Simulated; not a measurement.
**AcI3 (BiF3 type): response to moved atoms and strain**

How does AcI3 (BiF3 type) push back when it is distorted? Each run changes the relaxed cell in one way. The cell was built by placing the elements on the sites of a structure type; the runs don't test whether it is the stable form.

Program: an electronic-structure code. Level of theory: DFT PBE, scalar-relativistic, plane waves, PAW. These are calculated values, not measurements.

### Step 1. The system as given

The structure is cubic, space group Fm-3m (No. 225). The conventional cell has a = 8.357 Å, b = 8.357 Å, c = 8.357 Å, α = 90.00°, β = 90.00°, γ = 90.00°. Ac (site symmetry m-3m) has 8 I at 3.62 Å as nearest neighbours. I (site symmetry m-3m) is surrounded by 8 I at 3.62 Å. Around I (site symmetry -43m) lie 4 Ac at 3.62 Å.

Coordinates:

```cif
data_structure
_symmetry_space_group_name_H-M 'P 1'
_symmetry_Int_Tables_number 1
_cell_length_a 5.9092
_cell_length_b 5.9092
_cell_length_c 5.9092
_cell_angle_alpha 60.000
_cell_angle_beta 60.000
_cell_angle_gamma 60.000
_cell_volume 145.91
loop_
_atom_site_label
_atom_site_type_symbol
_atom_site_fract_x
_atom_site_fract_y
_atom_site_fract_z
_atom_site_occupancy
Ac1 Ac 0.00000 0.00000 0.00000 1
I1 I 0.50000 0.50000 0.50000 1
I2 I 0.25000 0.25000 0.25000 1
I3 I 0.75000 0.75000 0.75000 1
```

This cell comes from an earlier session at PBE: 36.477 Å³/atom at -0.02 GPa, on a 8×8×8 mesh.

The changes: atom 2 (I) moved 0.08 Å along z; atom 4 (I) moved 0.2 Å along x; strain e6 = -0.01, atoms carried along; strain e6 = +0.03, atoms carried along.

### Step 2. Atom 2 (I) moved 0.08 Å along z

input.yaml reads:

```yaml
crystal:
  lattice:
    - [0.0, 4.1784695884, 4.1784695884]
    - [4.1784695884, 0.0, 4.1784695884]
    - [4.1784695884, 4.1784695884, 0.0]
  atoms:
    - { symbol: Ac, position: [0.0, 0.0, 0.0] }
    - { symbol: I, position: [0.5095728829, 0.5095728829, 0.4904271171] }
    - { symbol: I, position: [0.25, 0.25, 0.25] }
    - { symbol: I, position: [0.75, 0.75, 0.75] }
basis:
  ecutwfc: 600
  ecutrho_ratio: 5
kpoints:
  mp_grid: { grid: [8, 8, 8] }
hamiltonian:
  xc: pbe
scf:
  occupations: { method: gaussian, width: 0.05 }
output:
  forces: true
  stress: true
  eigenvalues: true
```

Standard output, shortened:

```text
Warning: RAYON_NUM_THREADS=2 ignored (pool sized by the plan → 2); use --threads N
[...]
Pseudopotentials: kind: paw
Pseudopotential: Ac, paw, valence charge 21, recommended cutoff 590 eV (normal), Ac.paw
Pseudopotential: I, paw, valence charge 17, recommended cutoff 420 eV (normal), I.paw
Functional definition: PBE
[...]
Crystal: 4 atoms, lattice volume = 145.909 Å³
Basis set: ecut = 600 eV, 4909 PW (Γ), exchange–correlation on 108×108×108 points (8 copies of the dense FFT grid, shifted against one another)
Bands: 44, of which v1, the nominal top of the filled ones, is band 36 counted from 1 (35 counted from 0)
Symmetry: 8 space group operations
Space group: I4mm (ITA 107), of the structure as read, at distance tolerance 5.3e-5 Å
k-points: 59 of 512 (time reversal used)
[...]
SCF iter   1: F=—  HF=-38585.752485 eV  |F-HF|=—  |Δ(HF+E_count)|=         —  Δρ=1.55e-1  dr2=1.06e2  ethr=3.10e-3  ⟨swp⟩=13.4  Hψ=16220  notcnv=0  defer=3
[...]
SCF iter  10: F=-38578.141755 eV  HF=-38578.141755 eV  |F-HF|=3.06e-10  |Δ(HF+E_count)|=   1.38e-6  Δρ=1.20e-6  dr2=1.82e-9  ethr=1.39e-10  ⟨swp⟩=16.0  Hψ=17673  notcnv=0
[...]
SCF converged after 10 iterations
Free energy (F): -38578.141755 eV
[...]
E sigma→0 (E₀):  -38578.141755 eV
Fermi energy:    10.163831 eV
[...]
--- Forces (eV/Å), atoms counted from 1 ---
  atom   1  Ac     0.00000000     0.00000000    -0.12693297
  atom   2  I      0.00000000     0.00000000    -0.17935611
  atom   3  I      0.00000000     0.00000000     0.15317341
  atom   4  I      0.00000000    -0.00000000     0.15317341
[...]
--- Stress (GPa, compression-positive) ---
        0.027265       0.000000      -0.000000
        0.000000       0.027265       0.000000
       -0.000000       0.000000      -0.023591
  P = ⅓ Tr σ = 0.0103 GPa (0.103 kbar)
--- Band table (eV; the first three rows and the last of 59) ---
[...]
```

Wall time 32 s (2 threads of an x86-64 CPU, shared host); peak memory 1.2 GiB.

Read off: volume 36.477 Å³/atom, pressure 0.01 GPa, mesh gap 1.61 eV.

Forces on the atoms, as numbers:

```
atom  x (eV/Å)  y (eV/Å)  z (eV/Å)
 Ac1     0.000     0.000    -0.127
  I2     0.000     0.000    -0.179
  I3     0.000     0.000     0.153
  I4     0.000     0.000     0.153
```

### Step 3. Atom 4 (I) moved 0.2 Å along x

Changes to input.yaml since step 2:

```diff
@@ -7,5 +7,5 @@
     - { symbol: Ac, position: [0.0, 0.0, 0.0] }
-    - { symbol: I, position: [0.5095728829, 0.5095728829, 0.4904271171] }
+    - { symbol: I, position: [0.5, 0.5, 0.5] }
     - { symbol: I, position: [0.25, 0.25, 0.25] }
-    - { symbol: I, position: [0.75, 0.75, 0.75] }
+    - { symbol: I, position: [0.7260677928, 0.7739322072, 0.7739322072] }
 basis:
```

Standard output, shortened:

```text
Warning: RAYON_NUM_THREADS=2 ignored (pool sized by the plan → 2); use --threads N
[...]
[... 4 set-up lines as earlier in the session ...]
[...]
Crystal: 4 atoms, lattice volume = 145.909 Å³
Basis set: ecut = 600 eV, 4909 PW (Γ), exchange–correlation on 108×108×108 points (8 copies of the dense FFT grid, shifted against one another)
Bands: 44, of which v1, the nominal top of the filled ones, is band 36 counted from 1 (35 counted from 0)
Symmetry: 4 space group operations
Space group: Imm2 (ITA 44), of the structure as read, at distance tolerance 5.3e-5 Å
k-points: 95 of 512 (time reversal used)
[...]
SCF iter   1: F=—  HF=-38585.760580 eV  |F-HF|=—  |Δ(HF+E_count)|=         —  Δρ=1.58e-1  dr2=1.10e2  ethr=3.10e-3  ⟨swp⟩=13.4  Hψ=26148  notcnv=0  defer=3
[...]
SCF iter  10: F=-38578.078902 eV  HF=-38578.078902 eV  |F-HF|=2.68e-8  |Δ(HF+E_count)|=   2.80e-6  Δρ=3.49e-6  dr2=3.30e-8  ethr=1.39e-10  ⟨swp⟩=15.7  Hψ=28771  notcnv=0
[...]
SCF converged after 10 iterations
Free energy (F): -38578.078902 eV
[...]
E sigma→0 (E₀):  -38578.078902 eV
Fermi energy:    10.233414 eV
[...]
--- Forces (eV/Å), atoms counted from 1 ---
  atom   1  Ac     0.15955201    -0.00000000     0.00000000
  atom   2  I      0.38071084    -0.00000000     0.00000000
  atom   3  I      0.16157712    -0.00000000     0.00000000
  atom   4  I     -0.70190925     0.00000000    -0.00000000
[...]
--- Stress (GPa, compression-positive) ---
        0.183738      -0.000000       0.000000
       -0.000000       0.230524      -0.691721
        0.000000      -0.691721       0.230524
  P = ⅓ Tr σ = 0.2149 GPa (2.149 kbar)
--- Band table (eV; the first three rows and the last of 95) ---
[...]
```

Run time: 62 s. Hardware: 2 threads of an x86-64 CPU, shared host; peak memory 1.3 GiB.

This gives: volume 36.477 Å³/atom, pressure 0.21 GPa, gap on the mesh 1.45 eV.

Forces on the atoms, as numbers:

```
atom  x (eV/Å)  y (eV/Å)  z (eV/Å)
 Ac1     0.160     0.000     0.000
  I2     0.381     0.000     0.000
  I3     0.162     0.000     0.000
  I4    -0.702     0.000     0.000
```

### Step 4. Strain e6 = -0.01, atoms carried along

input.yaml reads:

```yaml
crystal:
  lattice:
    - [-0.0208923479, 4.1784695884, 4.1784695884]
    - [4.1784695884, -0.0208923479, 4.1784695884]
    - [4.1575772405, 4.1575772405, 0.0]
  atoms:
    - { symbol: Ac, position: [0.0, 0.0, 0.0] }
    - { symbol: I, position: [0.5, 0.5, 0.5] }
    - { symbol: I, position: [0.25, 0.25, 0.25] }
    - { symbol: I, position: [0.75, 0.75, 0.75] }
basis:
  ecutwfc: 600
  ecutrho_ratio: 5
kpoints:
  mp_grid: { grid: [8, 8, 8] }
hamiltonian:
  xc: pbe
scf:
  occupations: { method: gaussian, width: 0.05 }
output:
  forces: true
  stress: true
  eigenvalues: true
```

Standard output, shortened:

```text
Warning: RAYON_NUM_THREADS=2 ignored (pool sized by the plan → 2); use --threads N
[...]
[... 4 set-up lines as earlier in the session ...]
[...]
Crystal: 4 atoms, lattice volume = 145.905 Å³
Basis set: ecut = 600 eV, 4925 PW (Γ), exchange–correlation on 108×108×108 points (8 copies of the dense FFT grid, shifted against one another)
Bands: 44, of which v1, the nominal top of the filled ones, is band 36 counted from 1 (35 counted from 0)
[... 1 set-up line as earlier in the session ...]
Space group: Immm (ITA 71), of the structure as read, at distance tolerance 5.3e-5 Å
k-points: 95 of 512
[...]
SCF iter   1: F=—  HF=-38585.745807 eV  |F-HF|=—  |Δ(HF+E_count)|=         —  Δρ=1.55e-1  dr2=1.06e2  ethr=3.10e-3  ⟨swp⟩=13.6  Hψ=26158  notcnv=0  defer=2
[...]
SCF iter  10: F=-38578.147689 eV  HF=-38578.147689 eV  |F-HF|=6.33e-10  |Δ(HF+E_count)|=   1.21e-6  Δρ=1.11e-6  dr2=1.49e-9  ethr=1.39e-10  ⟨swp⟩=16.2  Hψ=28651  notcnv=0
[...]
SCF converged after 10 iterations
Free energy (F): -38578.147689 eV
[...]
E sigma→0 (E₀):  -38578.147689 eV
Fermi energy:    10.161431 eV
[...]
--- Forces (eV/Å), atoms counted from 1 ---
  atom   1  Ac     0.00000000     0.00000000     0.00000000
  atom   2  I      0.00000000     0.00000000     0.00000000
  atom   3  I     -0.00000000    -0.00000000    -0.03144749
  atom   4  I      0.00000000     0.00000000     0.03144749
[...]
--- Stress (GPa, compression-positive) ---
       -0.008952       0.268922       0.000000
        0.268922      -0.008952       0.000000
        0.000000       0.000000      -0.006720
  P = ⅓ Tr σ = -0.0082 GPa (-0.082 kbar)
--- Band table (eV; the first three rows and the last of 95) ---
[...]
```

Wall time 33 s (2 threads of an x86-64 CPU, shared host); peak memory 1.4 GiB.

Result: volume 36.476 Å³/atom, pressure -0.01 GPa, mesh gap 1.61 eV.

Forces on the atoms, as numbers:

```
atom  x (eV/Å)  y (eV/Å)  z (eV/Å)
  I3     0.000     0.000    -0.031
  I4     0.000     0.000     0.031
```

### Step 5. Strain e6 = +0.03, atoms carried along

Changes to input.yaml since step 4:

```diff
@@ -2,5 +2,5 @@
   lattice:
-    - [-0.0208923479, 4.1784695884, 4.1784695884]
-    - [4.1784695884, -0.0208923479, 4.1784695884]
-    - [4.1575772405, 4.1575772405, 0.0]
+    - [0.0626770438, 4.1784695884, 4.1784695884]
+    - [4.1784695884, 0.0626770438, 4.1784695884]
+    - [4.2411466322, 4.2411466322, 0.0]
   atoms:
```

Standard output, shortened:

```text
Warning: RAYON_NUM_THREADS=2 ignored (pool sized by the plan → 2); use --threads N
[...]
[... 4 set-up lines as earlier in the session ...]
[...]
Crystal: 4 atoms, lattice volume = 145.876 Å³
Basis set: ecut = 600 eV, 4897 PW (Γ), exchange–correlation on 108×108×108 points (8 copies of the dense FFT grid, shifted against one another)
Bands: 44, of which v1, the nominal top of the filled ones, is band 36 counted from 1 (35 counted from 0)
[... 2 set-up lines as earlier in the session ...]
k-points: 95 of 512
[...]
SCF iter   1: F=—  HF=-38585.754119 eV  |F-HF|=—  |Δ(HF+E_count)|=         —  Δρ=1.55e-1  dr2=1.07e2  ethr=3.10e-3  ⟨swp⟩=13.5  Hψ=26064  notcnv=0  defer=3
[...]
SCF iter  10: F=-38578.137884 eV  HF=-38578.137884 eV  |F-HF|=3.00e-9  |Δ(HF+E_count)|=   1.33e-6  Δρ=2.13e-6  dr2=5.17e-9  ethr=1.39e-10  ⟨swp⟩=16.5  Hψ=28919  notcnv=0
[...]
SCF converged after 10 iterations
Free energy (F): -38578.137884 eV
[...]
E sigma→0 (E₀):  -38578.137884 eV
Fermi energy:    10.168859 eV
[...]
--- Forces (eV/Å), atoms counted from 1 ---
  atom   1  Ac    -0.00000000    -0.00000000     0.00000000
  atom   2  I      0.00000000     0.00000000    -0.00000000
  atom   3  I     -0.00000000    -0.00000000     0.09436233
  atom   4  I      0.00000000     0.00000000    -0.09436233
[...]
--- Stress (GPa, compression-positive) ---
        0.040447      -0.807736      -0.000000
       -0.807736       0.040447       0.000000
       -0.000000       0.000000       0.060628
  P = ⅓ Tr σ = 0.0472 GPa (0.472 kbar)
--- Band table (eV; the first three rows and the last of 95) ---
[...]
```

Wall time 35 s (2 threads of an x86-64 CPU, shared host); peak memory 1.4 GiB.

This gives: volume 36.469 Å³/atom, pressure 0.05 GPa, mesh gap 1.60 eV.

Forces on the atoms, as numbers:

```
atom  x (eV/Å)  y (eV/Å)  z (eV/Å)
  I3     0.000     0.000     0.094
  I4     0.000     0.000    -0.094
```

### Step 6. Results

| change | change of free energy (meV/atom) | largest force (eV/Å) | largest change of stress (GPa) |
| --- | --- | --- | --- |
| atom 2 (I) moved 0.08 Å along z | 1.79 | 0.179 | 0.04 |
| atom 4 (I) moved 0.2 Å along x | 17.50 | 0.702 | 0.69 |
| strain e6 = -0.01, atoms carried along | 0.31 | 0.031 | 0.27 |
| strain e6 = +0.03, atoms carried along | 2.76 | 0.094 | 0.81 |

Moving atom 2 by 0.08 Å meets a restoring force of 0.179 eV/Å along the move, a force constant of about 2.2 eV/Å². Moving atom 4 by 0.20 Å meets a restoring force of 0.702 eV/Å along the move, a force constant of about 3.5 eV/Å². The strain e6 = -0.01 changes that stress component by +0.27 GPa (compression positive), a ratio of 27 GPa; that is a secant over a finite strain with the atoms carried along, not the elastic constant. The strain e6 = +0.03 changes that stress component by -0.81 GPa (compression positive), a ratio of 27 GPa; that is a secant over a finite strain with the atoms carried along, not the elastic constant. Not one of these changes lowers the energy. For elements this heavy, spin–orbit coupling would shift levels and gaps; it isn't included here.
